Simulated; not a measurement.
A relaxed cell of CoSi₆Ru₅ is given with its symmetry left out. The cell was found from a structure generator's guess, not taken from experiment.

The calculation used an electronic-structure code, DFT PBE, scalar-relativistic, plane waves, PAW. Cutoff 420 eV, Γ-centred mesh, Gaussian smearing, collinear spin.

```xyz
12
Lattice="4.1362 0.0000 0.0000 0.0000 4.1362 0.0000 0.0000 0.0000 8.7250" Properties=species:S:1:pos:R:3 pbc="T T T"
Co    0.0000    0.0000    0.0000
Si    2.0681    0.0000    4.3625
Si    2.0681    0.0000    1.4197
Si    2.0681    0.0000    7.3054
Si    0.0000    2.0681    4.3625
Si    0.0000    2.0681    1.4197
Si    0.0000    2.0681    7.3054
Ru    0.0000    0.0000    5.8444
Ru    0.0000    0.0000    2.8807
Ru    2.0681    2.0681    5.8339
Ru    2.0681    2.0681    2.8911
Ru    2.0681    2.0681    0.0000
```

Formation energies are uncorrected and refer to the elements' standard structures at the same level.

(1) What space group does it have?

(2) How far does it lie from the elements in energy?

(3) Is it a metal?

(4) Which magnetic moments does it keep?

Answers

(1) P4/mmm (No. 123). Conventional cell: a = 4.136 Å, c = 8.725 Å. Around Co lie 8 Si at 2.51 Å and 6 Ru at 2.88–2.92 Å; around Si on a site of symmetry mmm lie 8 Ru at 2.54 Å and 6 Si at 2.92–2.94 Å; Si on a site of symmetry 2mm is surrounded by 2 Co at 2.51 Å, 6 Ru at 2.51–2.54 Å and 6 Si at 2.84–2.94 Å; Ru on a site of symmetry 4mm has 8 Si at 2.53–2.54 Å, 1 Co at 2.88 Å and 5 Ru at 2.92–2.96 Å; 2 more sites not described.

(2) −0.55 eV/atom. Whether it is stable depends on the other phases of the system, which aren't compared here.

(3) Yes, bands cross the Fermi level on the 10×10×6 mesh.

(4) 0.06 μB per atom net, the space between the atoms included; by site: Co 0.6; Ru 0.2 μB.

The last run used collinear spin, a 10×10×6 mesh (in the run's order of axes) for its 12-atom cell and Gaussian smearing of 0.10 eV. Another magnetic order may lie lower. Symmetry constrained the relaxation, so the result can be a saddle point.

Wall time of the runs with 12 atoms in the input, where recorded: PBE single point, 23 s; PBE cell relaxation (2 runs), 89 s to 9.4 min each. They ran on 4 threads of Intel Xeon at 2.5 GHz (Skylake/Cascade Lake). Launch command: `dft run input.yaml --threads 4 --pin off --max-ram 8192MiB --backend cpu --events-out ev --progress --plain --runs-dir out`. The times give a sense of scale, and aren't a controlled comparison. The hosts were shared, and the program was a development build.
